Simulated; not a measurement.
Nb started on a H site and a H vacancy, 6.89 Å apart on the ideal sites in rocksalt LiH, 63 atoms, charge +1

The calculation used an electronic-structure code, DFT, PBEsol, PAW, plane waves.

Command:

```sh
dft run in.yaml --threads 8 --pin off --max-ram 118750MiB --runs-dir r --events-out ev --progress --plain --backend cuda --devices 0,
```

The input less its lattice and atoms:

```yaml
crystal:
  symmetry: { detect: false }
kpoints:
  mp_grid: { grid: [1, 1, 1], shift: [0.25, 0.25, 0.25] }
hamiltonian:
  xc: pbesol
total_charge: 1
scf:
  occupations: { method: fermi_dirac, width: 0.01 }
relax:
  f_tol: 0.03
  max_steps: 80
  escape_saddle: false
  adjacent_minimum: "off"
output:
  forces: true
  eigenvalues: true
  populations: true
  charged_corrections: { epsilon: 12.9 }
```

Start:

```
H Nb Li
1.0
     7.95994    0.00000    0.00000
     0.00000    7.95994    0.00000
     0.00000    0.00000    7.95994
H Nb Li
30 1 32
Direct
  0.25428 0.99821 0.99881
  0.24939 0.00324 0.49905
  0.25343 0.50248 0.00200
  0.74807 0.00274 0.49763
  0.75304 0.49889 0.99944
  0.74953 0.50045 0.49997
  0.99623 0.25144 0.99460
  0.99544 0.25173 0.49530
  0.00139 0.75257 0.99606
  0.00799 0.75364 0.50084
  0.50013 0.25147 0.00006
  0.50185 0.25070 0.50207
  0.50238 0.75425 0.99778
  0.50260 0.75076 0.49830
  0.99715 0.00303 0.25068
  0.99754 0.00544 0.75041
  0.99678 0.50222 0.25014
  0.00167 0.50381 0.75340
  0.50331 0.00091 0.25240
  0.50092 0.99603 0.75106
  0.50580 0.50061 0.24836
  0.50052 0.49738 0.74861
  0.24951 0.25316 0.24414
  0.24820 0.25189 0.74633
  0.24809 0.75250 0.25566
  0.24778 0.74724 0.75099
  0.75113 0.24811 0.25266
  0.75342 0.24874 0.74913
  0.75130 0.74958 0.25323
  0.74785 0.74958 0.75009
  0.24893 0.49688 0.49565
  0.99915 0.00077 0.00184
  0.00204 0.00101 0.49861
  0.99765 0.49750 0.99666
  0.99769 0.50252 0.50306
  0.49993 0.99724 0.99913
  0.49762 0.99923 0.49814
  0.50004 0.49694 0.99414
  0.50115 0.50216 0.50294
  0.25207 0.25065 0.99648
  0.24841 0.25164 0.50010
  0.24607 0.75631 0.00498
  0.25039 0.75462 0.50057
  0.75038 0.25427 0.99923
  0.74864 0.24942 0.49789
  0.74383 0.75060 0.99720
  0.74457 0.75026 0.49728
  0.25645 0.99252 0.25293
  0.25327 0.00264 0.74904
  0.25063 0.50086 0.24926
  0.24964 0.49581 0.75039
  0.75342 0.00274 0.25378
  0.75123 0.99896 0.75282
  0.74789 0.49874 0.25030
  0.74748 0.49773 0.75162
  0.00263 0.25568 0.25228
  0.99877 0.24842 0.74897
  0.99938 0.75189 0.25179
  0.99811 0.75116 0.75000
  0.50204 0.25197 0.25099
  0.49799 0.25027 0.75121
  0.50054 0.74643 0.24995
  0.50541 0.75158 0.75206
```

Steps:

```
 step  energy less the first (eV)  largest force component (eV/Å)
start                       0.000                           4.158
    1                      -3.801                           3.551
    2                      -5.877                           0.973
    3                      -6.530                           0.317
    4                      -7.013                           0.446
    5                      -7.426                           0.310
    6                      -7.493                           0.520
    7                      -7.634                           0.335
    8                      -7.791                           1.043
    9                      -8.071                           1.331
   10                      -8.471                           0.641
   11                      -8.942                           0.382
   12                      -9.332                           0.362
   13                      -9.675                           0.355
   14                      -9.940                           0.430
   15                     -10.166                           0.394
   16                     -10.291                           0.148
   17                     -10.318                           0.204
   18                     -10.331                           0.063
   19                     -10.361                           0.135
   20                     -10.398                           0.142
   21                     -10.445                           0.117
   22                     -10.478                           0.164
   23                     -10.494                           0.022
   24                     -10.496                           0.018
```

A structure on the way, about -5.88 eV from the start:

```xyz
63
Lattice="7.9599 0.0000 0.0000 0.0000 7.9599 0.0000 0.0000 0.0000 7.9599" Properties=species:S:1:pos:R:3 pbc="T T T"
H     2.0028    0.0076    0.0152
H     2.0028    0.0051    3.9752
H     2.0014    3.9754    7.9459
H     5.9837    0.0078    3.9858
H     5.9730    3.9790    7.9526
H     5.9662    3.9818    3.9756
H     0.0033    1.9972    7.9302
H     0.0552    2.0573    3.9781
H     7.9532    6.0124    0.0032
H     0.1158    5.8768    3.9879
H     3.9849    1.9891    7.9503
H     3.8731    2.1053    3.9808
H     4.0075    5.9931    0.0240
H     3.9448    5.9393    3.9799
H     0.0031    7.9312    1.9888
H     7.9511    0.0090    5.9784
H     0.0472    3.9804    2.0366
H     0.0586    3.9917    5.9093
H     3.9755    0.0104    1.9877
H     3.9814    0.0314    5.9824
H     3.9276    4.0010    2.0502
H     3.9521    3.9754    5.9458
H     1.9844    2.1118    2.0958
H     1.9708    2.0747    5.9118
H     1.9814    5.9301    2.0719
H     2.0106    5.8957    5.8711
H     5.9221    1.9963    1.9882
H     5.9580    1.9872    5.9745
H     5.9690    5.9884    1.9840
H     5.9912    5.9716    5.9619
Nb    1.9802    3.9612    3.9364
Li    0.1519    0.0173    0.0066
Li    7.9519    7.9583    3.9732
Li    7.9407    3.9842    7.9443
Li    7.6199    3.9730    3.9909
Li    3.8486    0.0038    0.0086
Li    4.0039    0.0089    3.9764
Li    3.9875    3.9763    7.9539
Li    4.3036    4.0027    4.0022
Li    1.9999    1.9715    0.0206
Li    1.9683    1.6441    3.9859
Li    1.9856    5.9802    7.9400
Li    2.0148    6.2828    3.9753
Li    5.9691    2.1268    7.9533
Li    5.9643    1.9772    3.9760
Li    5.9806    5.8201    0.0026
Li    5.9522    5.9851    3.9726
Li    2.0018    0.0053    1.9734
Li    1.9920    0.0028    5.9843
Li    1.9905    3.9914    1.6272
Li    1.9956    3.9579    6.2701
Li    5.9681    0.0069    2.1311
Li    5.9840    0.0114    5.8020
Li    5.9644    3.9837    1.9705
Li    5.9681    3.9771    5.9781
Li    7.9488    1.9989    1.9936
Li    7.9469    1.9901    5.9614
Li    7.9554    5.9494    1.9976
Li    0.0132    5.9643    5.9751
Li    3.9659    2.0121    1.9898
Li    3.9780    2.0149    5.9587
Li    3.9864    5.9593    2.0067
Li    3.9947    5.9821    5.9811
```

End:

```xyz
63
Lattice="7.9599 0.0000 0.0000 0.0000 7.9599 0.0000 0.0000 0.0000 7.9599" Properties=species:S:1:pos:R:3 pbc="T T T"
H     2.0079    0.0116    0.0813
H     1.9410    7.8855    4.0129
H     1.9497    3.8640    7.7208
H     5.8515    7.9235    3.9868
H     5.9960    3.9368    0.0334
H     6.1871    3.9380    4.0264
H     0.0470    2.0064    0.0466
H     7.8273    1.8119    4.0976
H     0.0600    5.9489    0.1025
H     7.9012    5.9932    4.0614
H     4.0202    1.8695    7.9549
H     4.0458    2.2861    3.8219
H     4.0010    6.0418    0.0266
H     3.6954    5.3089    4.0737
H     0.0621    7.9566    2.0353
H     7.9218    0.0187    6.0889
H     7.6821    4.0473    1.8740
H     7.9334    4.0564    6.0022
H     3.9602    7.9282    2.0099
H     3.9142    0.0366    5.9253
H     4.2784    3.9748    1.7708
H     4.1718    4.0466    6.3081
H     1.9641    2.2563    2.1642
H     1.6180    3.5444    4.3586
H     2.1243    5.4119    2.1928
H     1.9723    6.0164    6.0474
H     6.0419    1.8713    1.9660
H     5.9130    2.0124    5.9640
H     5.9813    6.0510    2.0081
H     5.9213    5.9646    5.9824
Nb    2.9554    3.7518    3.0669
Li    0.1190    0.0148    0.0697
Li    7.8931    7.9064    4.0443
Li    7.8119    3.9497    7.8121
Li    0.0020    4.0176    4.0072
Li    3.8798    7.9428    0.0092
Li    3.8679    0.2527    3.9811
Li    3.9018    3.9412    0.0834
Li    4.6360    3.9338    4.7195
Li    2.0620    2.0222    0.1430
Li    1.6423    1.7833    4.1025
Li    2.0304    5.9369    0.0092
Li    1.8843    6.0098    4.1059
Li    5.9911    2.0606    0.0487
Li    5.9996    2.0081    3.9589
Li    5.9554    5.8695    0.0708
Li    5.9867    5.9420    3.9815
Li    2.0282    0.1223    2.0920
Li    1.9827    7.8704    6.0319
Li    1.2974    4.0015    1.3853
Li    2.0301    4.0887    5.9469
Li    5.9989    7.9322    2.1084
Li    5.8923    7.9471    5.8967
Li    5.9437    3.9485    2.1020
Li    6.1223    4.0230    6.2016
Li    7.8986    1.9901    2.0664
Li    7.8222    1.9675    6.0298
Li    7.8853    5.9624    2.0520
Li    7.9168    6.0080    6.0482
Li    4.2164    1.8247    1.8409
Li    4.0215    2.0119    6.0786
Li    4.0773    6.0028    1.9340
Li    3.9649    5.9500    6.0699
```

Self-consistency was reached.

Time: 16 s of wall time on one NVIDIA GB300 with 8 processor threads, on a host shared with other runs; peak host memory 1.6 GiB.

Q: How much energy did the relaxation gain, and which atom moved most?

A: 10.50 eV in 24 steps, from a start with small random displacements; atom 24 (H) moved 2.24 Å, the median atom 0.13 Å (drift of the whole cell removed).

The run had no spin, and a state with a moment may lie lower. The one k point has no symmetry partners, which can distort the end along one axis.
